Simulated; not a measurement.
Computed with DFT PBE, scalar-relativistic, plane waves, PAW. All cells share a 420 eV cutoff and Γ-centred k meshes spaced at most about 0.3 Å⁻¹ (about 0.25 or finer for metals, 2π included). No spin polarisation in the final relaxations.

Each of these unrelaxed guesses is relaxed in cell and atoms within its symmetry. A guess keeps its type if space group and coordination stay and the shape of the cell changes little (axis ratios within about 15 %, angles within 6°); the volume may change.

1. La2S

```
La S
1.0
     0.00000    3.46631    3.46631
     3.46631    0.00000    3.46631
     3.46631    3.46631    0.00000
La S
2 1
Direct
  0.25000 0.25000 0.25000
  0.75000 0.75000 0.75000
  0.00000 0.00000 0.00000
```

2. AlH4

```
Al H
1.0
     3.05189    0.00000    0.00000
     0.00000    3.05189    0.00000
     0.00000    0.00000    6.09215
Al H
1 4
Cartesian
  1.5259 1.5259 0.0000
  2.0172 2.0172 3.0461
  1.0347 1.0347 3.0461
  1.0347 2.0172 3.0461
  2.0172 1.0347 3.0461
```

Question: Which guesses survive the relaxation?

Answer: Guess 1 keeps its type.

```json
{"guess": "1", "kept": "yes", "start group": "Fm-3m", "end group": "Fm-3m", "V start (Å³/atom)": "27.8", "V end": "28.4", "b/a and c/a, end over start": "1.00, 1.00", "nearest neighbours start": "La 4, S 8", "nearest neighbours end": "La 4, S 8"}
{"guess": "2", "kept": "no", "start group": "P4/mmm", "end group": "P4/mmm", "V start (Å³/atom)": "11.3", "V end": "7.8", "b/a and c/a, end over start": "1.00, 0.30", "nearest neighbours start": "Al 12, H 2", "nearest neighbours end": "Al 8, H 6"}
```

Neighbours count within 15 % of an atom's shortest distance; end groups are read at 0.02 Å (0.05 Å in metals).

Weakly bound directions are ill-defined at this level, which has no dispersion term (AlH4 P4/mmm). A magnetic state wasn't ruled out in cells without spin, among them La2S Fm-3m, AlH4 P4/mmm. Cells relaxed within their symmetry can be saddle points.

Timing: of two of the runs behind this (PBE cell relaxation; inputs of 3 to 5 atoms), the shorter needed 38 s of wall time and the longer 63 s, on one thread of Arm Neoverse V1 or Intel Xeon at 2.7 GHz. Launch command: `dft run input.yaml --threads 1 --pin off --max-ram 2560MiB --backend cpu --events-out ev --progress --plain --runs-dir out`. The hosts were shared with other jobs. The program was a development build.
